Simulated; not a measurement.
Input deck for the program, then the block of the output on the nuclei.

The cell is an entry of the Crystallography Open Database (COD), ions relaxed with PBE at fixed cell.

```yaml
crystal:
  lattice:
    - [7.579, 0.0, 0.0]
    - [0.0, 7.579, 0.0]
    - [0.0, 0.0, 5.375]
  atoms:
    - { symbol: Cs, position: [0.5, 0.0, 0.2457832917] }
    - { symbol: Cs, position: [0.0, 0.5, 0.7542167083] }
    - { symbol: Al, position: [0.0, 0.0, 0.0] }
    - { symbol: Al, position: [0.5, 0.5, 0.0] }
    - { symbol: H, position: [0.2227455978, 0.3407707196, 0.1958963301] }
    - { symbol: H, position: [0.1592292804, 0.7227455978, 0.1958963301] }
    - { symbol: H, position: [0.7772544022, 0.6592292804, 0.1958963301] }
    - { symbol: H, position: [0.8407707196, 0.2772544022, 0.1958963301] }
    - { symbol: H, position: [0.2772544022, 0.1592292804, 0.8041036699] }
    - { symbol: H, position: [0.3407707196, 0.7772544022, 0.8041036699] }
    - { symbol: H, position: [0.7227455978, 0.8407707196, 0.8041036699] }
    - { symbol: H, position: [0.6592292804, 0.2227455978, 0.8041036699] }
    - { symbol: H, position: [0.3220746393, 0.4764427871, 0.3931318024] }
    - { symbol: H, position: [0.0235572129, 0.8220746393, 0.3931318024] }
    - { symbol: H, position: [0.6779253607, 0.5235572129, 0.3931318024] }
    - { symbol: H, position: [0.9764427871, 0.1779253607, 0.3931318024] }
    - { symbol: H, position: [0.1779253607, 0.0235572129, 0.6068681976] }
    - { symbol: H, position: [0.4764427871, 0.6779253607, 0.6068681976] }
    - { symbol: H, position: [0.8220746393, 0.9764427871, 0.6068681976] }
    - { symbol: H, position: [0.5235572129, 0.3220746393, 0.6068681976] }
    - { symbol: "N", position: [0.332333819, 0.4162467815, 0.2239565397] }
    - { symbol: "N", position: [0.0837532185, 0.832333819, 0.2239565397] }
    - { symbol: "N", position: [0.667666181, 0.5837532185, 0.2239565397] }
    - { symbol: "N", position: [0.9162467815, 0.167666181, 0.2239565397] }
    - { symbol: "N", position: [0.167666181, 0.0837532185, 0.7760434603] }
    - { symbol: "N", position: [0.4162467815, 0.667666181, 0.7760434603] }
    - { symbol: "N", position: [0.832333819, 0.9162467815, 0.7760434603] }
    - { symbol: "N", position: [0.5837532185, 0.332333819, 0.7760434603] }
kpoints:
  mp_grid: { grid: [2, 2, 3] }
scf:
  occupations: { method: fermi_dirac, width: 0.02 }
hamiltonian:
  xc: hse06
  pseudopotentials: { kind: paw }
output:
  forces: true
  stress: true
  populations: true
  efg:
    quadrupole_moments_barn: { Cs: -0.00343, Al: 0.1466, H: 0.00285783, "N": 0.02044 }
    contact_densities: true
  write_density: true
  write_potential: true
  elf: true
  volumetric_format: npy
```

```sh
dft run input.yaml --threads 1 --pin off --max-ram 3072MiB --backend cpu --events-out ev --progress --plain --runs-dir out
```

Of the output, the block on the nuclei alone is shown; the set-up, the SCF iterations, energies, forces and stress are cut. One atom of each set with nearly equal values is shown.

```
--- PAW observables at the nuclei: V_zz in 10²¹ V/m², potentials from the cell's mean, atoms counted from 1 ---
  atom   1  Cs V_zz =    +7.123424   η = 0.0000   by run symmetry: allowed   C_q = -0.5908 MHz
            electrostatic potential = -9370.480998 V   contact ρ = 1897480.235194 e/Å³
  atom   3  Al V_zz =    -0.970786   η = 0.0000   by run symmetry: allowed   C_q = -3.4412 MHz
            electrostatic potential = -1225.682317 V   contact ρ = 10068.695133 e/Å³
  atom   5  H  V_zz =    +3.685408   η = 0.1287   by run symmetry: allowed   C_q = +0.2547 MHz
            electrostatic potential = -37.457855 V   contact ρ = 3.127927 e/Å³
  atom  13  H  V_zz =    +3.698541   η = 0.1425   by run symmetry: allowed   C_q = +0.2556 MHz
            electrostatic potential = -37.511059 V   contact ρ = 3.135198 e/Å³
  atom  21  N  V_zz =    -7.164730   η = 0.7060   by run symmetry: allowed   C_q = -3.5411 MHz
            electrostatic potential = -510.317982 V   contact ρ = 1408.739664 e/Å³
```

Hardware: 1 thread of Arm Neoverse V1 (aarch64; 8 cores open to the job, memory cap 3.0 GiB, no GPU), a shared host with a load of 1.3 a core. Wall time 3.6 min, CPU time 3.6 min, peak memory 2.6 GiB.

The largest force is 0.4 eV/Å, so the atoms aren't at the calculated equilibrium and relaxing them would move these values. Without spin–orbit coupling (the program notes it for Cs) the gradients can shift by some per cent, and by up to a factor of two, as the program warns. The entry's hydrogen positions were far off; the other atoms hardly move on relaxation.
